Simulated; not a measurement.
The calculation used an electronic-structure code, DFT PBE, scalar-relativistic, plane waves, PAW. Cutoff 420 eV, Γ-centred meshes of about 0.25 Å⁻¹ or finer for metals and 0.3 Å⁻¹ for insulators (2π included), Gaussian smearing. No spin polarisation.

Temperature and zero-point effects are left out.

Two forms of Zr2Nb2F3 were relaxed alike.

1.

```xyz
7
Lattice="4.9253 0.0000 0.0000 -2.4626 4.2654 0.0000 0.0000 0.0000 5.7892" Properties=species:S:1:pos:R:3 pbc="T T T"
Zr    0.0000    2.8436    3.6726
Zr    0.0000    0.0000    5.4955
Nb    2.4626    1.4218    5.5219
Nb    0.0000    2.8436    0.5778
F     3.6931    0.7114    3.7204
F     2.4626    2.8426    3.7204
F     1.2322    0.7114    3.7204
```

2.

```xyz
7
Lattice="3.7016 0.0000 0.0000 -1.8508 3.2056 0.0000 0.0000 0.0000 9.2676" Properties=species:S:1:pos:R:3 pbc="T T T"
Zr    1.8508    1.0685    7.4240
Zr    0.0000    2.1371    1.8437
Nb    0.0000    2.1371    5.4765
Nb    1.8508    1.0685    3.7911
F     0.0000    2.1371    8.0086
F     1.8508    1.0685    1.2590
F     0.0000    0.0000    0.0000
```

Problem. Which form is favoured at zero pressure, and by what margin per atom?

Solution. Cell 2 is lower, by 75 meV/atom. Cell 1 has space group P3m1 (No. 156), 17.4 Å³/atom and no gap on its mesh; cell 2 has space group P-3m1 (No. 164), 15.7 Å³/atom and no gap. Counting F atoms around Nb and Zr (those within 1.25 times the shortest such distance or 1.15 times the sum of covalent radii; a plus sign parts nearer from farther groups; the shortest distance is added where it is long for a bond; a slash parts the counts of unlike sites), cell 1 has Zr 3/6, Nb 3/6+6 from 3.6 Å and cell 2 has Zr 3, Nb 1. The denser one is the lower, and pressure would at first widen the difference. In cell 1, around Zr on its first site lie 6 F at 2.46 Å, 1 Nb at 2.69 Å, 1 Nb at 3.09 Å, 3 Zr at 3.38 Å and 3 Nb at 3.39 Å; Nb on its first site is surrounded by 3 F at 2.29 Å, 3 Zr at 2.84 Å, 3 Nb at 2.97 Å and 3 Zr at 3.39 Å; around F lie 1 Zr at 2.27 Å, 1 Nb at 2.29 Å, 4 F at 2.46 Å and 2 Zr at 2.46 Å; 2 more sites not described. In cell 2, around Zr lie 3 F at 2.22 Å, 3 F at 2.82 Å, 3 Nb at 2.89 Å, 1 F at 3.10 Å and 1 Nb at 3.63 Å; Nb has 1 F at 2.53 Å, 3 Nb at 2.72 Å, 3 Zr at 2.89 Å and 1 Zr at 3.63 Å; F on a site of symmetry 3m is surrounded by 3 Zr at 2.22 Å, 3 F at 2.48 Å and 1 Nb at 2.53 Å; 1 more site not described. Both come from trial cells of a structure search, whose lowest cell (I4/mmm, 15.3 Å³/atom) lies 0.43 eV/atom below the lower of the two.

In P3m1, P-3m1 an odd number of electrons in the primitive cell allows no gap without spin; a larger cell or a magnetic state could open one. A magnetic state wasn't ruled out in cells without spin, among them P-3m1. With atoms moved at random, cell 2 (by 0.43 eV/atom) fell into a lower structure. Cell 1 had no clear such test and can be a saddle point. Some candidate types were left out of the draw beforehand, so a known form may be missing.

Cost: 3 of the runs behind this (PBE cell relaxation; inputs of 7 atoms) needed 1.9 to 5 min of wall time each, on one thread of Intel Xeon Platinum 8375C (Ice Lake). Launch command: `dft run input.yaml --threads 1 --pin off --max-ram 2560MiB --backend cpu --events-out ev --progress --plain --runs-dir out`. The hosts were shared, and the program was a development build.
